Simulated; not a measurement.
Level of theory: DFT PBE, scalar-relativistic, plane waves, PAW. Cutoff 420 eV, Γ-centred meshes of about 0.25 Å⁻¹ or finer for metals and 0.3 Å⁻¹ for insulators (2π included), Gaussian smearing. No spin polarisation.

Temperature and zero-point effects are left out.

Two forms of Zn5Ge2O were relaxed alike.

A.

```
Zn Ge O
1.0
     3.04828    0.00000    0.00000
    -1.52414    2.63989    0.00000
     0.00000    0.00000   15.31437
Zn Ge O
5 2 1
Direct
  0.66667 0.33333 0.91590
  0.33333 0.66667 0.08410
  0.33333 0.66667 0.36838
  0.66667 0.33333 0.63162
  0.00000 0.00000 0.50000
  0.66667 0.33333 0.22399
  0.33333 0.66667 0.77601
  0.00000 0.00000 0.00000
```

B.

```
Zn Ge O
1.0
     3.70227    0.00000    0.00000
     0.00000    3.70227    0.00000
     0.00000    0.00000   10.18021
Zn Ge O
5 2 1
Cartesian
  1.8511 1.8511 2.5889
  1.8511 1.8511 7.5913
  0.0000 0.0000 5.0901
  1.8511 1.8511 0.0000
  1.8511 1.8511 5.0901
  0.0000 0.0000 8.2694
  0.0000 0.0000 1.9108
  0.0000 0.0000 0.0000
```

Question: Which form is favoured at zero pressure, and by what margin per atom?

Answer: A is lower, by 173 meV/atom. A has space group P-3m1 (No. 164), 15.4 Å³/atom and no gap on its mesh; B has space group P4/mmm (No. 123), 17.4 Å³/atom and no gap. Counting Ge or Zn atoms around O (for each partner element, those within 1.25 times its shortest distance or 1.15 times the sum of covalent radii, where it is the nearest in units of that sum or under 1.3), A has O 6 and B has O 2. The denser one is the lower, and pressure would at first widen the difference. In A, Zn on a site of symmetry 3m is surrounded by 3 O at 2.18 Å and 3 Ge at 2.77 Å; Ge is surrounded by 6 Zn at 2.77–2.83 Å and 6 Ge at 3.05 Å; around O lie 6 Zn at 2.18 Å; 2 more sites not described. In B, Zn on a site of symmetry 4mm has 2 Zn at 2.50–2.59 Å and 4 Ge at 2.70 Å; around Ge lie 1 O at 1.91 Å and 4 Zn at 2.70 Å; O is surrounded by 2 Ge at 1.91 Å and 4 Zn at 2.62 Å; 3 more sites not described. Both come from trial cells of a structure search.

Cells relaxed within their symmetry can be saddle points.

Wall times, where recorded: PBE cell relaxation (2 runs, 8 atoms), 3.9 to 4.1 min each on one thread; PBE phonon run, 6.1 min on 3 threads. They ran on Arm Neoverse V2. Launch command of the longest: `dft run input.yaml --threads 3 --pin off --max-ram 7680MiB --backend cpu --events-out ev --progress --plain --runs-dir out`. The times give a sense of scale, and aren't a controlled comparison. The hosts were shared, and the program was a development build.
